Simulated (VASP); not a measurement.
# Ti4N3 in VASP: work function with LDA

Aim: the work function of Ti4N3 with LDA.

Program: VASP 6.6.1. These are calculated values, not measurements. Logs are shortened: lines on timing, memory, paths and dates and some standing lists are left out, and cuts for length are marked.

### 1 The slab as given

The cell holds a slab with vacuum, 7 atoms: a = 2.953 Å, b = 2.953 Å, c = 28.871 Å, α = 90.00°, β = 90.00°, γ = 120.00°.

The cell was built by a generator and needn't be a form met in nature.

### 2 Work function, LDA

Contents of INCAR:

```
SYSTEM = Ti4N3
PREC = Accurate
ENCUT = 520
EDIFF = 1E-6
ISMEAR = 1
SIGMA = 0.1
LREAL = .False.
LASPH = .True.
NELM = 100
ALGO = Normal
ISIF = 2
LWAVE = .False.
LCHARG = .True.
LDIPOL = .True.
IDIPOL = 3
DIPOL = 0.5 0.5 0.500
LVHAR = .True.
LVACPOTAV = .True.
KPAR = 2
```

Contents of KPOINTS:

```
regular mesh
0
Gamma
  13 13 1
  0 0 0
```

Contents of POSCAR:

```
Ti4N3                                   
1.0
    2.9525243200      0.0000000000      0.0000000000
   -1.4762622100      2.5569611500      0.0000000000
    0.0000000000      0.0000000000     28.8711523200
  Ti              N             
     4     3
Selective dynamics
Direct
     0.0000000000000000    0.0000000000000000    0.3747513699999985   F   F   F
     0.6666669999999968    0.3333330000000032    0.4542052608210126   T   T   T
     0.3333330000000032    0.6666669999999968    0.5397628558145029   T   T   T
     0.0000000000000000    0.0000000000000000    0.6192246473995348   T   T   T
     0.3333330000000032    0.6666669999999968    0.4125570298100353   T   T   T
     0.0000000000000000    0.0000000000000000    0.4969743455995542   T   T   T
     0.6666669999999968    0.3333330000000032    0.5814121657634166   T   T   T
```

Potentials or basis: VASP PAW LDA potentials, release 64 (Ti_sv, N).

On the command line:

```bash
> cat potpaw_LDA.64/Ti_sv/POTCAR potpaw_LDA.64/N/POTCAR > POTCAR
> mpirun -np 2 vasp_std > vasp.out
```

OUTCAR:

```text
SYSTEM = Ti4N3
   PREC = Accurate
   ENCUT = 520
   EDIFF = 1E-6
   ISMEAR = 1
   LREAL = .False.
   LASPH = .True.
   NELM = 100
   ISIF = 2

 ion  position               nearest neighbor table
   1  0.000  0.000  0.375-   5 2.02   5 2.02   5 2.02   2 2.86   2 2.86   2 2.86
   2  0.667  0.333  0.454-   5 2.09   5 2.09   5 2.09   6 2.10   6 2.10   6 2.10   1 2.86   1 2.86
                             1 2.86
   3  0.333  0.667  0.540-   7 2.09   7 2.09   7 2.09   6 2.11   6 2.11   6 2.11   4 2.86   4 2.86
                             4 2.86
   4  0.000  0.000  0.619-   7 2.02   7 2.02   7 2.02   3 2.86   3 2.86   3 2.86
   5  0.333  0.667  0.413-   1 2.02   1 2.02   1 2.02   2 2.09   2 2.09   2 2.09
   6  0.000  0.000  0.497-   2 2.10   2 2.10   2 2.10   3 2.11   3 2.11   3 2.11
   7  0.667  0.333  0.581-   4 2.02   4 2.02   4 2.02   3 2.09   3 2.09   3 2.09

  LATTYP: Found a hexagonal cell.
 ALAT       =     2.9525243200
 C/A-ratio  =     9.7784638468

  Lattice vectors:

 A1 = (   2.9525243200,   0.0000000000,   0.0000000000)
 A2 = (  -1.4762622100,   2.5569611500,   0.0000000000)
 A3 = (   0.0000000000,   0.0000000000,  28.8711523200)

Analysis of symmetry for initial positions (statically):
=====================================================================
 Subroutine PRICEL returns:
 Original cell was already a primitive cell.

 Routine SETGRP: Setting up the symmetry group for a
 hexagonal supercell.

 Subroutine GETGRP returns: Found  6 space group operations
 (whereof  6 operations were pure point group operations)
 out of a pool of 24 trial point group operations.

The static configuration has the point symmetry C_3v.

Analysis of symmetry for dynamics (positions and initial velocities):
=====================================================================
 Subroutine PRICEL returns:
 Original cell was already a primitive cell.

 Routine SETGRP: Setting up the symmetry group for a
 hexagonal supercell.

 Subroutine GETGRP returns: Found  6 space group operations
 (whereof  6 operations were pure point group operations)
 out of a pool of 24 trial point group operations.

The dynamic configuration has the point symmetry C_3v.

Analysis of constrained symmetry for selective dynamics:
=====================================================================
 Subroutine PRICEL returns:
 Original cell was already a primitive cell.

 Routine SETGRP: Setting up the symmetry group for a
 hexagonal supercell.

 Subroutine GETGRP returns: Found  6 space group operations
 (whereof  6 operations were pure point group operations)
 out of a pool of 24 trial point group operations.

The constrained configuration has the point symmetry C_3v.

 Subroutine INISYM returns: Found  6 space group operations
 (whereof  6 operations are pure point group operations),
 and found     1 'primitive' translations

----------------------------------------------------------------------------------------

                                     Primitive cell

  volume of cell :     217.9625

  direct lattice vectors                    reciprocal lattice vectors
     2.952524320  0.000000000  0.000000000     0.338693230  0.195544628  0.000000000
    -1.476262210  2.556961150  0.000000000     0.000000000  0.391089243  0.000000000
     0.000000000  0.000000000 28.871152320     0.000000000  0.000000000  0.034636650

  length of vectors
     2.952524320  2.952524417 28.871152320     0.391089256  0.391089243  0.034636650

  position of ions in fractional coordinates (direct lattice)
     0.000000000  0.000000000  0.374751370
     0.666667000  0.333333000  0.454205261
     0.333333000  0.666667000  0.539762856
     0.000000000  0.000000000  0.619224647
     0.333333000  0.666667000  0.412557030
     0.000000000  0.000000000  0.496974346
     0.666667000  0.333333000  0.581412166

  ion indices of the primitive-cell ions
   primitive index   ion index
                 1           1
                 2           2
                 3           3
                 4           4
                 5           5
                 6           6
                 7           7

----------------------------------------------------------------------------------------

 KPOINTS: regular mesh

Automatic generation of k-mesh.
 Grid dimensions read from file:
 generate k-points for:   13   13    1

 Generating k-lattice:

  Cartesian coordinates                     Fractional coordinates (reciprocal lattice)
     0.026053325  0.015041894  0.000000000     0.076923077  0.000000000  0.000000000
     0.000000000  0.030083788  0.000000000     0.000000000  0.076923077  0.000000000
     0.000000000  0.000000000  0.034636650     0.000000000  0.000000000  1.000000000

  Length of vectors
     0.030083789  0.030083788  0.034636650

  Shift w.r.t. Gamma in fractional coordinates (k-lattice)
     0.000000000  0.000000000  0.000000000

 Subroutine IBZKPT returns following result:
 ===========================================

 Found     21 irreducible k-points:

 Following reciprocal coordinates:
            Coordinates               Weight
  0.000000  0.000000  0.000000      1.000000
  0.076923 -0.000000  0.000000      6.000000
  0.153846 -0.000000  0.000000      6.000000
  0.230769 -0.000000  0.000000      6.000000
  0.307692 -0.000000  0.000000      6.000000
  0.384615 -0.000000  0.000000      6.000000
[... 13 lines left out ...]
  0.384615  0.230769  0.000000      6.000000
  0.307692  0.307692  0.000000      6.000000
   k-points           NKPTS =     21   k-points in BZ     NKDIM =     21   number of bands    NBANDS=     37
   number of dos      NEDOS =    301   number of ions     NIONS =      7
   total plane-waves  NPLWV = 124416
   dimension x,y,z NGX =    24 NGY =   24 NGZ =  216
   dimension x,y,z NGXF=    48 NGYF=   48 NGZF=  432
   ions per type =               4   3
   NGX,Y,Z   is equivalent  to a cutoff of  13.51, 13.51, 12.44 a.u.
   NGXF,Y,Z  is equivalent  to a cutoff of  27.03, 27.03, 24.88 a.u.
 SYSTEM =  Ti4N3
   PREC   = accura    normal or accurate (medium, high low for compatibility)
   ISTART =      0    job   : 0-new  1-cont  2-samecut
   ICHARG =      2    charge: 1-file 2-atom 10-const
   ISPIN  =      1    spin polarized calculation?
   LNONCOLLINEAR =      F non collinear calculations
   LSORBIT =      F    spin-orbit coupling
   LASPH  =      T    aspherical Exc in radial PAW
   ENCUT  =  520.0 eV  38.22 Ry    6.18 a.u.   5.49  5.49 53.68*2*pi/ulx,y,z
   NELM   =    100;   NELMIN=  2; NELMDL= -5     # of ELM steps
   EDIFF  = 0.1E-05   stopping-criterion for ELM
   LREAL  =      F    real-space projection
   EDIFFG = 0.1E-04   stopping-criterion for IOM
   NSW    =      0    number of steps for IOM
   IBRION =     -1    ionic relax: 0-MD 1-quasi-New 2-CG
   NFREE  =      0    steps in history (QN), initial steepest desc. (CG)
   ISIF   =      2    stress and relaxation
   ISYM   =      2    0-nonsym 1-usesym 2-fastsym
   POTIM  = 0.5000    time-step for ionic-motion
   TEBEG  =    0.0;   TEEND  =   0.0 temperature during run
   PSTRESS=    0.0 pullay stress
   NELECT =      63.0000    total number of electrons
   NUPDOWN=      -1.0000    fix difference up-down
   EMIN   =  10.00;   EMAX   =-10.00  energy-range for DOS
   EFERMI =   0.00;   METHOD = LEGACY
   ISMEAR =     1;   SIGMA  =   0.10  broadening in eV -4-tet -1-fermi 0-gaus
   EFERMI_NEDOS =   21; number of points for ismear=-14 and -15
   IALGO  =     38    algorithm
   IMIX   =      4    mixing-type and parameters
     AMIX     =   0.40;   BMIX     =  1.00
     AMIX_MAG =   1.60;   BMIX_MAG =  1.00
  volume/ion in A,a.u.               =      31.14       210.13
  Fermi-wavevector in a.u.,A,eV,Ry     =   1.082417  2.045471 15.940935  1.171626
  Thomas-Fermi vector in A             =   2.218458
   LORBIT       =      0    0 simple, 1 ext, 2 COOP (PROOUT), +10 PAW based schemes
   GGA     = CA    functional components
   LHFCALC =     F    Hartree Fock is set to
   AEXX    =    0.0000 exact exchange contribution
   IVDW    =     0    specifies the selected vdW correction
   LEPSILON=     F    determine dielectric tensor
   LRPA    =     F    only Hartree local field effects (RPA)
 non-spin polarized calculation
 Methfessel and Paxton  Order N= 1 SIGMA  =   0.10
  energy-cutoff  :      520.00
  volume of cell :      217.96
 maximum number of plane-waves:      5971
 NGX is ok and might be reduce to    24
   NGX = 11   NGY = 11   NGZ =107

 dipolmoment           0.000000      0.000000      0.005710 electrons x Angstroem

 number of electron      63.0000001 magnetization

 dipolmoment           0.000000      0.000000     -0.000010 electrons x Angstroem

 Free energy of the ion-electron system (eV)
  ---------------------------------------------------
  ext. energy  EPLUGINS =         0.00000000
  ---------------------------------------------------
  free energy    TOTEN  =       -71.79653530 eV

  energy without entropy =      -71.79487210  energy(sigma->0) =      -71.79598090

 E-fermi :   0.3997     XC(G=0):  -5.0920

 val. band max:        0.3972955017   @ k =   0.3846   0.2308   0.0000
 cond. band min:       0.4129820999   @ k =   0.3077   0.3077   0.0000
 fundamental gap:      0.0156865982
 Fermi energy:         0.3997323602

 k-point     1 :       0.0000    0.0000    0.0000
  band No.  band energies     occupation
      1     -56.3903      2.00000
      2     -56.3387      2.00000
      3     -55.9447      2.00000
      4     -55.9439      2.00000
      5     -33.4225      2.00000
      6     -33.1541      2.00000
[... 29 lines left out ...]
     36       1.1635     -0.00000
     37       1.4665     -0.00000

 k-point     2 :       0.0769   -0.0000    0.0000
  band No.  band energies     occupation
      1     -56.3846      2.00000
      2     -56.3343      2.00000
      3     -55.9403      2.00000
      4     -55.9396      2.00000
      5     -33.4083      2.00000
      6     -33.1510      2.00000
[... 752 lines left out ...]
 k-point    21 :       0.3077    0.3077    0.0000
  band No.  band energies     occupation
      1     -56.2680      2.00000
      2     -56.2630      2.00000
      3     -55.8598      2.00000
      4     -55.8596      2.00000
      5     -33.2984      2.00000
      6     -33.2644      2.00000
[... 29 lines left out ...]
     36       2.1202     -0.00000
     37       2.4703      0.00000

------------------------ aborting loop because EDIFF is reached ----------------------------------------

  FORCE on cell =-STRESS in cart. coord.  units (eV):
  Direction    XX          YY          ZZ          XY          YZ          ZX
  --------------------------------------------------------------------------------------
  -------------------------------------------------------------------------------------
  Total       -1.6225946     -1.6225947     -0.0559794      0.0000000     -0.0000000      0.0000000
  in kB      -11.9272100    -11.9272108     -0.4114882      0.0000002     -0.0000000      0.0000000
  external PRESSURE =      -8.0886363 kB  Pullay stress =       0.0000000 kB

 VOLUME and BASIS-vectors are now :
 -----------------------------------------------------------------------------
  energy-cutoff  :      520.00
  volume of cell :      217.96
      direct lattice vectors                 reciprocal lattice vectors
     2.952524320  0.000000000  0.000000000     0.338693230  0.195544628  0.000000000
    -1.476262210  2.556961150  0.000000000     0.000000000  0.391089243  0.000000000
     0.000000000  0.000000000 28.871152320     0.000000000  0.000000000  0.034636650

 POSITION                                       TOTAL-FORCE (eV/Angst)
 -----------------------------------------------------------------------------------
      0.00000      0.00000     10.81950        -0.000000     -0.000000     -0.004726
      1.47626      0.85232     13.11343         0.000000     -0.000000      0.002903
     -0.00000      1.70464     15.58358        -0.000000      0.000000     -0.004641
      0.00000      0.00000     17.87773        -0.000000     -0.000000      0.001105
     -0.00000      1.70464     11.91100        -0.000000      0.000000      0.001055
      0.00000      0.00000     14.34822        -0.000000     -0.000000      0.005588
      1.47626      0.85232     16.78604        -0.000000      0.000000     -0.001285
 -----------------------------------------------------------------------------------
    total drift:                               -0.000000     -0.000000      0.000177

  FREE ENERGIE OF THE ION-ELECTRON SYSTEM (eV)
  ---------------------------------------------------
  free  energy   TOTEN  =       -71.7965353011 eV

  energy  without entropy=      -71.7948720989  energy(sigma->0) =      -71.79598090

 vacuum level on the upper side and lower side of the slab         5.259         5.259
```

Wall time 3.4 min (2 MPI ranks of Intel Xeon Platinum 8488C (Sapphire Rapids), shared host); peak memory 0.34 GiB.

Results:

* Free energy: -71.7965 eV
* Largest force: 0.006 eV/Å
* Band gap on the k mesh: none (metal or under the smearing width)
* Work function of the upper face: 4.86 eV
* Work function of the lower face: 4.86 eV

Forces in eV/Å, atoms in the order of the input:
```
Ti   0.000  0.000 -0.005
Ti   0.000  0.000  0.003
Ti   0.000  0.000 -0.005
Ti   0.000  0.000  0.001
N    0.000  0.000  0.001
N    0.000  0.000  0.006
N    0.000  0.000 -0.001
```

Levels at points of the mesh, in eV from the Fermi level:
| k point | band 28 | band 29 | band 30 | band 31 | band 32 | band 33 | band 34 | band 35 | band 36 | band 37 |
| --- | --- | --- | --- | --- | --- | --- | --- | --- | --- | --- |
| (0.00, 0.00, 0.00) | -3.00 | -0.91 | -0.63 | -0.22 | -0.21 | -0.21 | 0.52 | 0.52 | 0.76 | 1.07 |
